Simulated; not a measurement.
## Y$_{3}$Mg$_{2}$Tl$_{3}$Ag, a cell with a point defect

```yaml
crystal:
  lattice:
    - [3.41831, 6.18291, -0.30079]
    - [-3.98500, 6.51008, -0.21631]
    - [-0.05176, -0.18293, 4.65404]
  atoms:
    - { symbol: Tl, position: [0.29052, 0.39908, 0.49882] }
    - { symbol: Tl, position: [0.67326, 0.67669, 0.44929] }
    - { symbol: Y, position: [0.55960, 0.44660, 0.03074] }
    - { symbol: Y, position: [0.40991, 0.00183, 0.97081] }
    - { symbol: Y, position: [0.97008, 0.59021, 0.95944] }
    - { symbol: Tl, position: [0.98398, 0.97434, 0.99693] }
    - { symbol: Mg, position: [0.21226, 0.76548, 0.56063] }
    - { symbol: Mg, position: [0.77457, 0.98121, 0.46337] }
    - { symbol: Ag, position: [0.97199, 0.22522, 0.49649] }
```

Single point with r2SCAN, no spin polarisation. Cutoff 500 eV, PAW datasets, 3×3×4 (shifted by 0, 0, 0.5 steps) k mesh, cold filling (width 0.2981 eV).

Q: Is there a gap?

A: It is a metal, with about 3.7 states/eV a cell as the mean within 0.25 eV of the Fermi level, mostly Y d (53 %) and Tl p (36 %).

Q: Where is the largest force?

A: The largest is on Tl1: 2.67 eV/Å, components (2.12, -1.56, -0.45). It makes 168° with the line to a nearest neighbour, Mg7 at 2.57 Å, pointing away from it.

Q: What does the stress say?

A: The pressure is 4.7 GPa (compression positive), so with the atoms held at these fractions the cell would first expand; the forces are large, so a full relaxation may end otherwise. The principal stresses 1.3, 2.9, 9.9 GPa differ, so its shape would change too.

Q: Describe some of the short contacts.

A: Tl–Mg at 2.57 Å: least valence density 0.23 e/Å³ and ELF 0.12 there. Mg–Mg at 2.70 Å: least valence density 0.13 e/Å³ and ELF 0.27 there. Mg–Ag at 2.82 Å: least valence density 0.14 e/Å³ and ELF 0.09 there. Both are smooth PAW fields, read partly inside the augmentation spheres.

Origin: a cell with a point defect, so it need not be a known compound. Caveats: the k mesh is coarse if the cell is a metal; atoms or cell far from equilibrium; wide smearing.

Timing: the run behind this (9 atoms in its input) took 34 s of wall time on 2 threads (processor not recorded). The program was a development build.
